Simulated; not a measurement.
Computed with an electronic-structure code, DFT PBE, scalar-relativistic, plane waves, PAW. Settings: cutoff 420 eV, Γ-centred meshes spaced at most about 0.3 Å⁻¹, and about 0.25 Å⁻¹ or finer for metals (2π included), Gaussian smearing. No spin polarisation.

Each guess is relaxed in cell and atoms at zero pressure, on a coarse mesh first where it starts far from rest and then on a converged one. The steps can't lower the symmetry of the start, but it can rise. Energies are static (0 K, no zero-point motion).

Two unrelaxed guesses for SbS5:

A.

```
CELL_PARAMETERS angstrom
3.01204 1.73900 5.67229
-3.01204 1.73900 5.67229
0.00000 -3.47800 5.67229
ATOMIC_POSITIONS crystal
Sb 0.50000 0.50000 0.50000
S 0.66591 0.33409 0.00000
S 0.16713 0.16713 0.16713
S 0.00000 0.66591 0.33409
S 0.33409 0.00000 0.66591
S 0.83287 0.83287 0.83287
```

B.

```
CELL_PARAMETERS angstrom
0.00000 4.32682 4.32682
4.32682 0.00000 4.32682
4.32682 4.32682 0.00000
ATOMIC_POSITIONS crystal
Sb 0.00000 0.00000 0.00000
S 0.25000 0.25000 0.25000
S 0.12959 0.62347 0.62347
S 0.62347 0.62347 0.62347
S 0.62347 0.62347 0.12959
S 0.62347 0.12959 0.62347
```

Task: Where do they end, and which end is lower?

Result: A ends lower, by 0.71 eV/atom. A: R32 at 29.7 Å³/atom → R-3m at 24.6 Å³/atom; B: F-43m at 27.0 Å³/atom → F-43m at 18.1 Å³/atom. Counting S atoms around Sb (those within 1.25 times the shortest such distance or 1.15 times the sum of covalent radii, 1.27 where that leaves under three; a plus sign parts nearer from farther groups; the shortest distance is added where it exceeds 1.18 times the sum of covalent radii), the end of A has Sb 6+2 and the end of B has Sb 16 from 3.2 Å. The end of A holds S–S nets (shortest 2.36 Å); in the end of B the shortest S–S distance is 2.52 Å, near bonding range too. End of A. Conventional cell: a = 6.907 Å, c = 10.729 Å. Sb has 6 S at 2.68 Å and 2 S at 3.05 Å; around S on a site of symmetry 2/m lie 2 S at 2.36 Å and 2 Sb at 2.68 Å; S on a site of symmetry 3m is surrounded by 3 S at 2.36 Å and 1 Sb at 3.05 Å. End of B. Conventional cell: a = 7.576 Å. Sb has 16 S at 3.16–3.28 Å; around S on a site of symmetry -43m lie 12 S at 3.13 Å and 4 Sb at 3.28 Å; S on a site of symmetry 3m has 3 S at 2.52 Å, 3 S at 2.84 Å, 3 S at 3.13 Å and 3 Sb at 3.16 Å.

Ends held by symmetry can be saddle points. Even the lowest of the cells shown lies +0.25 eV/atom against the elements. These runs have no spin–orbit coupling, which can matter for Sb. In R-3m, F-43m an odd number of electrons in the primitive cell allows no gap without spin; a larger cell or a magnetic state could open one. Some types were kept out of the candidates beforehand, so the set may lack a known form.
